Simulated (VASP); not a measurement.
# BN: surface energy

BN, slab, 20 atoms in the cell. RevPBE; PAW potentials N, B (PBE set).

Crystal: BN, F-43m; Vacuum (Å): 12; k-point spacing in the plane (1/Å): 0.35; Face: (1 1 0); Atomic planes: 10; Free planes on each face: all; Starting cell: bulk cell relaxed first with the same functional.

## Input

INCAR.step1:
```
ALGO = Normal
EDIFF = 1E-7
ENCUT = 600
GGA = RE
ISMEAR = 0
KPAR = 4
LASPH = True
LCHARG = False
LREAL = False
LWAVE = False
NELM = 120
PREC = Accurate
SIGMA = 0.05
```

INCAR.step3, as INCAR.step1 but for:
```
+ AMIN = 0.01
+ DIPOL = 0.5 0.5 0.5
+ EDIFFG = -0.005
+ IBRION = 2
+ IDIPOL = 3
+ ISIF = 2
+ LDIPOL = True
+ LVACPOTAV = True
+ LVHAR = True
+ NSW = 80
```

KPOINTS.step1:
```
Automatic mesh
0
Gamma
  7 5 41
  0 0 0
```

KPOINTS.step2:
```
Automatic mesh
0
Gamma
  7 5 1
  0 0 0
```

POSCAR.step1:
```
BN
1.0
    2.5732968691      0.0000000000      0.0000000000
    0.0000000000      3.6391913324      0.0000000000
    1.2866484346      1.8195956662      1.2866484346
N B
1 1
Direct
    0.5000000000      0.2500000000      0.0000000000
    0.0000000000      0.0000000000      0.0000000000
```

POSCAR.step2:
```
BN
1.0
    2.5732968691      0.0000000000      0.0000000000
    0.0000000000      3.6391913324      0.0000000000
    0.0000000000      0.0000000000     23.5798359105
N B
10 10
Direct
    0.7500000000      0.5000000000      0.2544546969
    0.2500000000      0.0000000000      0.3090203199
    0.7500000000      0.5000000000      0.3635859427
    0.2500000000      0.0000000000      0.4181515656
    0.7500000000      0.5000000000      0.4727171886
    0.2500000000      0.0000000000      0.5272828114
    0.7500000000      0.5000000000      0.5818484344
    0.2500000000      0.0000000000      0.6364140573
    0.7500000000      0.5000000000      0.6909796801
    0.2500000000      0.0000000000      0.7455453031
    0.2500000000      0.2500000000      0.2544546969
    0.7500000000      0.7500000000      0.3090203199
    0.2500000000      0.2500000000      0.3635859427
    0.7500000000      0.7500000000      0.4181515656
    0.2500000000      0.2500000000      0.4727171886
    0.7500000000      0.7500000000      0.5272828114
    0.2500000000      0.2500000000      0.5818484344
    0.7500000000      0.7500000000      0.6364140573
    0.2500000000      0.2500000000      0.6909796801
    0.7500000000      0.7500000000      0.7455453031
```

Commands (each step's output is kept before the next begins):
```
cat potpaw_PBE.64/N/POTCAR potpaw_PBE.64/B/POTCAR > POTCAR
cp INCAR.step1 INCAR
cp KPOINTS.step1 KPOINTS
cp POSCAR.step1 POSCAR
mpirun -np 4 vasp_std > vasp.out
rm WAVECAR CHG
cp KPOINTS.step2 KPOINTS
cp POSCAR.step2 POSCAR
mpirun -np 4 vasp_std > vasp.out
rm WAVECAR CHG
cp INCAR.step3 INCAR
mpirun -np 4 vasp_std > vasp.out
```

## Result

- Surface energy (J/m²): 2.54
- Surface energy, atoms not relaxed (J/m²): 4.41

Ionisation potential: 6.56 eV on both faces.

Electron affinity: 3.75 eV on both faces.

Spacings from the top against the bulk: -12.2 %, +4.1 %, -0.7 %.

Limits: The face is cut as in the bulk; no reconstruction is tried; band edges are those on the mesh, and even and odd meshes hold different points.

VASP 6.6.1 took 899 s on 4 cores (AMD EPYC 9R45 (Zen 5)), a shared host.
